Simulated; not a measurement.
The calculation used an electronic-structure code, DFT PBE, scalar-relativistic, plane waves, PAW. All cells share a 420 eV cutoff and Γ-centred k meshes spaced at most about 0.3 Å⁻¹ (about 0.25 or finer for metals, 2π included). No spin polarisation.

Each guess is relaxed in cell and atoms at zero pressure, on a coarse mesh first where it starts far from rest and then on a converged one. The steps can't lower the symmetry of the start, but it can rise. Energies are static (0 K, no zero-point motion).

Two unrelaxed guesses for Be3Se2O:

A.

```
CELL_PARAMETERS angstrom
-1.91019 1.91019 4.84259
1.91019 -1.91019 4.84259
1.91019 1.91019 -4.84259
ATOMIC_POSITIONS crystal
Be 0.75000 0.25000 0.50000
Be 0.50000 0.50000 0.00000
Be 0.25000 0.75000 0.50000
Se 0.69071 0.69071 0.00000
Se 0.30929 0.30929 0.00000
O 0.00000 0.00000 0.00000
```

B.

```
CELL_PARAMETERS angstrom
4.52969 0.00000 0.00000
-2.26484 3.92283 0.00000
0.00000 0.00000 5.25144
ATOMIC_POSITIONS crystal
Be 0.50000 0.00000 0.75615
Be 0.00000 0.50000 0.75615
Be 0.50000 0.50000 0.75615
Se 0.33333 0.66667 0.24232
Se 0.66667 0.33333 0.24232
O 0.00000 0.00000 0.71557
```

Task: Which guess leads to the lower structure, and by how much?

Result: A ends lower, by 0.60 eV/atom. A: I4/mmm at 11.8 Å³/atom → I4/mmm at 13.9 Å³/atom; B: P6mm at 15.6 Å³/atom → P6/mmm at 15.7 Å³/atom. The shortest distance is 2.17 Å (Be–Se) in the end of A and 2.13 Å (Be–O and Be–Be) in the end of B. The end of B holds Se–Se nets (shortest 2.46 Å); in the end of A the shortest Se–Se distance is 3.25 Å. End of A. Conventional cell: a = 3.254 Å, c = 15.799 Å. Be on a site of symmetry -4m2 is surrounded by 4 Se at 2.17 Å and 4 Be at 2.30 Å; Se has 4 Be at 2.17 Å and 1 Be at 2.51 Å; O is surrounded by 4 Be at 2.30 Å (long contacts); 1 more site not described. End of B. Conventional cell: a = 4.255 Å, c = 6.015 Å. Be has 4 Be at 2.13 Å and 2 O at 2.13 Å; Se has 3 Se at 2.46 Å; O is surrounded by 6 Be at 2.13 Å.

Ends held by symmetry can be saddle points. Neither end is the lowest form computed: that has space group P1 (No. 1) and lies 0.93 eV/atom below the better end. Weakly bound directions are ill-defined at this level, which has no dispersion term (P6/mmm), and this can change margins and order among such cells. Some candidate types were left out of the draw beforehand, so a known form may be missing.
